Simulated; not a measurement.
Here is an unrelaxed guess for GdOF.

```
Gd O F
1.0
     3.73093    0.00000    0.00000
    -1.86546    3.23108    0.00000
     0.00000    0.00000    3.65327
Gd O F
1 1 1
Direct
  0.00000 0.00000 0.50000
  0.33333 0.66667 0.00000
  0.66667 0.33333 0.00000
```

Theory: DFT PBE, scalar-relativistic, plane waves, PAW. Cutoff 420 eV; k points 6×6×6 on the computed 3-atom cell (Γ-centred); Gaussian smearing, width 0.10 eV; collinear spin from starting moments 7.0 0.0 0.0 μB.

Formation energies are uncorrected and refer to the elements' standard structures at the same level (F₂, O₂ as molecules).

Q: How far from equilibrium is it?

A: The pressure is -7.6 GPa (the mean over three directions, positive in compression), the largest force is 0.00 eV/Å (symmetry fixes the atoms), and the energy is −1.91 eV/atom against the elements. The shortest distance is 2.15 Å.

Q: Is it a good guess?

A: A rough one: relaxing gains about 0.59 eV/atom (the start's value is from the coarse mesh, so the gain is rough) in 13 ionic steps and ends at −2.49 eV/atom on the finer mesh. The symmetry stays P-6m2 (No. 187). The volume per atom shrinks by 15.1 %, from 14.7 to 12.5 Å³. The shortest distance goes from 2.15 Å (O–F) to 2.20 Å (O–F). The ratio c/a of the conventional cell changes by a factor of 0.79. Conventional cell: a = 3.819 Å, c = 2.960 Å. Gd is surrounded by 6 F at 2.66 Å, 6 O at 2.66 Å and 2 Gd at 2.96 Å; O is surrounded by 3 F at 2.20 Å and 6 Gd at 2.66 Å; F is surrounded by 3 O at 2.20 Å and 6 Gd at 2.66 Å.

The last run used collinear spin, a 12×12×16 mesh (in the run's order of axes) for its 3-atom cell and Gaussian smearing of 0.10 eV. No Hubbard U is applied to the open shell of Gd. The magnetic state reached may not be the lowest. The relaxation can't lower the symmetry of the start, and the grade says only how near the guess is to its own end. Symmetry constrained the relaxation, so the result can be a saddle point. Another cell of GdOF relaxed alike, in P4/nmm, lies 1.16 eV/atom lower, so this cell isn't the stable form at this level.

Wall time of the runs, where recorded: PBE single point (3 atoms), 17 s; PBE cell relaxation (3 runs, 3 to 6 atoms), 79 s to 2.5 min each. They ran on one thread of Arm Neoverse V2. Launch command: `dft run input.yaml --threads 1 --pin off --max-ram 2560MiB --backend cpu --events-out ev --progress --plain --runs-dir out`. The times give a sense of scale, and aren't a controlled comparison. The hosts were shared with other jobs. The program was a development build.
